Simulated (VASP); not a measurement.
Mn:

```
Mn
1.0
     2.87812    0.00000    0.00000
    -1.43906    2.49252    0.00000
     0.00000    0.00000    7.91191
Mn
4
Direct
  0.00000 0.00000 0.00000
  0.00000 0.00000 0.50000
  0.33333 0.66667 0.00500
  0.66667 0.33333 0.50500
```

The cell was built by a generator and needn't be a form met in nature.

| Quantity | Value |
| --- | --- |
| Program | VASP 6.6.1 |
| Task | relaxation of cell and atoms |
| Functional | PBE |
| Potentials or basis | VASP PAW PBE potentials, release 64 (Mn_pv) |
| Cutoff | 600 eV |
| k mesh | 9 × 9 × 2 |
| Occupations | gaussian, width 0.1 eV |
| Spin | no spin polarisation |

At the start: pressure 160.4 GPa; volume 14.19 Å³/atom.

Problem. Where does the relaxation end?

Solution. Over 29 steps the energy falls by 5361.4 meV/atom and the volume is 12.36 Å³/atom (-12.9 %); space group P6_3mc (No. 186, to 0.05 Å).

Step by step:
| step | energy change (eV) | largest force (eV/Å) | pressure (GPa) | volume (Å³) |
| --- | --- | --- | --- | --- |
| 1 | 0.0000 | 5.1465 | 160.37 | 56.76 |
| 2 | 32.3088 | 0.4609 | -94.38 | 231.70 |
| 3 | -9.5411 | 0.0275 | -20.70 | 131.71 |
| 4 | -12.1276 | 0.4383 | -19.14 | 114.78 |
| 5 | -14.9431 | 2.4887 | -1.05 | 83.28 |
| 6 | -14.9654 | 2.0495 | -6.75 | 87.37 |
| 7 | -14.9835 | 2.2337 | -4.51 | 85.57 |
| 8 | -14.9800 | 2.3019 | -3.62 | 84.94 |
| 9 | -15.8051 | 0.7086 | -5.40 | 80.08 |
| 10 | -16.7973 | 2.0583 | -7.59 | 74.34 |
| 11 | -19.8556 | 1.0847 | -17.83 | 63.23 |
| 12 | -20.5958 | 0.1813 | 45.17 | 42.50 |
| 13 | -21.2189 | 0.0684 | -7.67 | 52.24 |
| 14 | -21.3076 | 0.0966 | -3.57 | 50.44 |
| 15 | -21.3332 | 0.1622 | 1.31 | 48.93 |
| 16 | -21.3293 | 0.1231 | -1.00 | 49.60 |
| 17 | -21.3709 | 0.0022 | 4.66 | 48.44 |
| 18 | -21.3719 | 0.0408 | 6.37 | 48.15 |
| 19 | -21.3834 | 0.0621 | 6.17 | 48.22 |
| 20 | -21.4082 | 0.1448 | 5.55 | 48.40 |
| 21 | -21.3934 | 0.2951 | 5.23 | 48.67 |
| 22 | -21.4147 | 0.2070 | 5.34 | 48.51 |
| 23 | -21.4284 | 0.1684 | 3.00 | 48.98 |
| 24 | -21.4356 | 0.1162 | -0.11 | 49.65 |
| 25 | -21.4356 | 0.1148 | -0.23 | 49.67 |
| 26 | -21.4363 | 0.1124 | -0.19 | 49.66 |
| 27 | -21.4385 | 0.1043 | -0.15 | 49.63 |
| 28 | -21.4421 | 0.0785 | -0.09 | 49.57 |
| 29 | -21.4458 | 0.0124 | 0.14 | 49.44 |

Final structure:
```cif
data_structure
_symmetry_space_group_name_H-M 'P 1'
_symmetry_Int_Tables_number 1
_cell_length_a 3.5294
_cell_length_b 3.5294
_cell_length_c 4.5829
_cell_angle_alpha 90.000
_cell_angle_beta 90.000
_cell_angle_gamma 120.000
_cell_volume 49.44
loop_
_atom_site_label
_atom_site_type_symbol
_atom_site_fract_x
_atom_site_fract_y
_atom_site_fract_z
_atom_site_occupancy
Mn1 Mn 0.00000 0.00000 0.89774 1
Mn2 Mn 0.00000 0.00000 0.39774 1
Mn3 Mn 0.33333 0.66667 0.10726 1
Mn4 Mn 0.66667 0.33333 0.60726 1
```

Caveat: the k mesh is coarse (spacing up to 0.40 Å⁻¹), so the values aren't converged; the run has no spin polarisation.

Cost: the PBE cell relaxation behind this (4 atoms in its input) took 17 min of wall time on one MPI rank of Intel Xeon Platinum 8488C (Sapphire Rapids). Launch command: `mpirun -np 1 vasp_std > vasp.out`. The host was shared with other jobs.
